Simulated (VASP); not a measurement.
SiS2, 9 atoms in the cell. The structure is cubic, space group Im-3m (No. 229). The conventional cell has a = 7.495 Å, b = 7.495 Å, c = 7.495 Å, α = 90.00°, β = 90.00°, γ = 90.00°. Around Si (site symmetry 4/mmm) lie 4 S at 1.87 Å. S (site symmetry -4m2) has 2 Si at 1.87 Å as nearest neighbours. The cell was built by a generator and needn't be a form met in nature.

| Item | Value |
| --- | --- |
| Program | VASP 6.6.1 |
| Task | single point |
| Functional | PBE |
| Potentials or basis | VASP PAW PBE potentials, release 64 (Si, S) |
| Cutoff | 520 eV |
| k mesh | 4 × 4 × 4 |
| Occupations | gaussian, width 0.1 eV |
| Spin | no spin polarisation |
| Dipole correction | no |
| Further INCAR settings | ALGO = Normal; EDIFF = 1e-07; NBANDS = 34 |

Potentials or basis: VASP PAW PBE potentials, release 64 (Si, S).

Run with:

```console
$ cat potpaw_PBE.64/Si/POTCAR potpaw_PBE.64/S/POTCAR > POTCAR
$ mpirun -np 1 vasp_std > vasp.out
```

Hardware: 1 thread of Intel(R) Xeon(R) Platinum 8559C (Emerald Rapids), on a shared host.

Problem. Estimate the wall time of this run.

Solution. It took 60 s on 1 thread of Intel(R) Xeon(R) Platinum 8559C (Emerald Rapids), on a shared host, peak memory 0.3 GiB. Counts: scf iterations 18, k points 8.
